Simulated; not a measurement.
## CrF2: the effect of functional

Crystal: CrF2.

```
Cr F
1.0
     3.03648    0.00000    0.00000
    -1.51824    2.62967    0.00000
     0.00000    0.00000    4.89848
Cr F
1 2
Cartesian
  0.0000 0.0000 0.0000
  0.0000 1.7531 1.2344
  1.5182 0.8766 3.6641
```

Measurements of this composition are mostly on another form, of space group No. 14.

Alike in all runs:

```yaml
Program: an electronic-structure code
Task: band structure
Potentials_or_basis: built-in PAW
k_mesh: 7 × 7 × 5
Occupations: fermi-dirac, width 0.05 eV
Spin: collinear spin, ferromagnetic start
Starting_moments: "[3.0, 0.0, 0.0] μB"
```

```tsv
functional	cutoff	gap on the mesh (eV)	pressure (GPa)	largest force (eV/Å)
revPBE	420 eV (not typed: the program's choice for these potentials)	none	4.4	0.93
BLYP	420 eV (not typed: the program's choice for these potentials)	none	3.9	1.00
r2SCAN	500 eV (not typed: the program's choice for these potentials)	?	?	?
```

What does the run with functional r2SCAN give?

gap on the mesh 0.25 eV; pressure -2.0 GPa; largest force 1.68 eV/Å.

Caveats: a cell with one magnetic atom can't hold antiferromagnetic order, which such compounds often take; the PAW data sets come from PBE, with cores solved anew for the run's functional, which leaves a small shift of forces and pressure; semilocal functionals often make such compounds metallic where correlation or magnetic order opens a gap, which also shifts bond lengths (some runs); forces of over 1 eV/Å show positions far from the minimum, so gaps and moduli don't describe the material at rest (some runs); the magnetic or orbital state may not be the lowest (some runs).

A gap of «none» marks a metal or a gap under the smearing width.

Wall time of the runs with 3 atoms in the input: BLYP band structure, 3.8 s; revPBE band structure, 5 s; r2SCAN band structure, 39 s. They ran on 2 threads of Arm Neoverse V2. Launch command: `dft run input.yaml --threads 2 --pin off --max-ram 5632MiB --backend cpu --events-out ev --progress --plain --runs-dir out`. Each time covers all that its run computed. The hosts were shared, so the times are rough. The program was a development build.
